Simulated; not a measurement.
Structure search: one CoRuC6N6 candidate

All numbers below come from DFT PBE, scalar-relativistic, plane waves, PAW. Cutoff 420 eV, Gaussian smearing, Γ-centred meshes. Cell and atoms relax first on a coarse mesh and then on a finer one. In between, the cell is made exact in the group found at 0.06 Å. In metals the finer mesh still leaves noise of several meV/atom or more. The steps can't lower the symmetry of their start. Collinear spin, starting moments Co 3.0; Ru 1.0 μB.

Recipe of this trial structure of CoRuC6N6: cyanide-bridged rock-salt net of two metals, 0 guest cations a cell (Fm-3m, No. 225). Its size is a rough estimate.

```xyz
14
Lattice="0.0000 5.0720 5.0720 5.0720 0.0000 5.0720 5.0720 5.0720 0.0000" Properties=species:S:1:pos:R:3 pbc="T T T"
Co    0.0000    0.0000    0.0000
Ru    5.0720    5.0720    5.0720
C     1.9170    5.0720    5.0720
C     5.0720    1.9170    5.0720
C     5.0720    5.0720    1.9170
C     8.2270    5.0720    5.0720
C     5.0720    8.2270    5.0720
C     5.0720    5.0720    8.2270
N     3.0870    5.0720    5.0720
N     5.0720    3.0870    5.0720
N     5.0720    5.0720    3.0870
N     7.0570    5.0720    5.0720
N     5.0720    7.0570    5.0720
N     5.0720    5.0720    7.0570
```

Energies over the elements count from the elements' standard structures at the same level (N₂ as a molecule), with no fitted energy shifts.

Question: Which structure results?

Answer: The symmetry stays Fm-3m (No. 225). The volume per atom shrinks by 2.0 %, from 18.6 to 18.3 Å³. The shortest distance stays 1.17 Å (C–N). Conventional cell: a = 10.076 Å. Co is surrounded by 6 C at 1.87 Å; Ru is surrounded by 6 N at 2.00 Å; around C lie 1 N at 1.17 Å and 1 Co at 1.87 Å; N has 1 C at 1.17 Å and 1 Ru at 2.00 Å.

```cif
data_structure
_symmetry_space_group_name_H-M 'Fm-3m'
_symmetry_Int_Tables_number 225
_cell_length_a 10.0757
_cell_length_b 10.0757
_cell_length_c 10.0757
_cell_angle_alpha 90.000
_cell_angle_beta 90.000
_cell_angle_gamma 90.000
_cell_volume 1022.87
loop_
_atom_site_label
_atom_site_type_symbol
_atom_site_symmetry_multiplicity
_atom_site_Wyckoff_symbol
_atom_site_fract_x
_atom_site_fract_y
_atom_site_fract_z
_atom_site_occupancy
Co1 Co 4 a 0.00000 0.00000 0.00000 1
Ru1 Ru 4 b 0.50000 0.00000 0.00000 1
C1 C 24 e 0.18583 0.00000 0.00000 1
N1 N 24 e 0.30147 0.00000 0.00000 1
```

Question: How does it come out in energy, and is it a metal?

Answer: The energy over the elements is +0.33 eV/atom and the gap on the 8×8×8 mesh of the 14-atom cell is 0 eV (a metal). The net moment per atom is 0.07 μB. The moment by site is Ru 0.5 μB.

A positive value: parting into the elements would lower its energy.

The last run used collinear spin and Gaussian smearing of 0.10 eV. The reference form of C is held partly by dispersion forces, which this level lacks. The magnetic state reached may not be the lowest. Symmetry constrained the relaxation, so the result can be a saddle point. Site moments count only spheres around the atoms; the net moment includes the space between them.

Wall times with 14 atoms in the input, where recorded: PBE single point, 26 s; PBE cell relaxation (3 runs), 84 s to 2 min each. They ran on one thread of Intel Xeon Platinum 8223CL (Skylake/Cascade Lake). Launch command: `dft run input.yaml --threads 1 --pin off --max-ram 2560MiB --backend cpu --events-out ev --progress --plain --runs-dir out`. Each time covers all that its run computed. The hosts were shared with other jobs. The program was a development build.
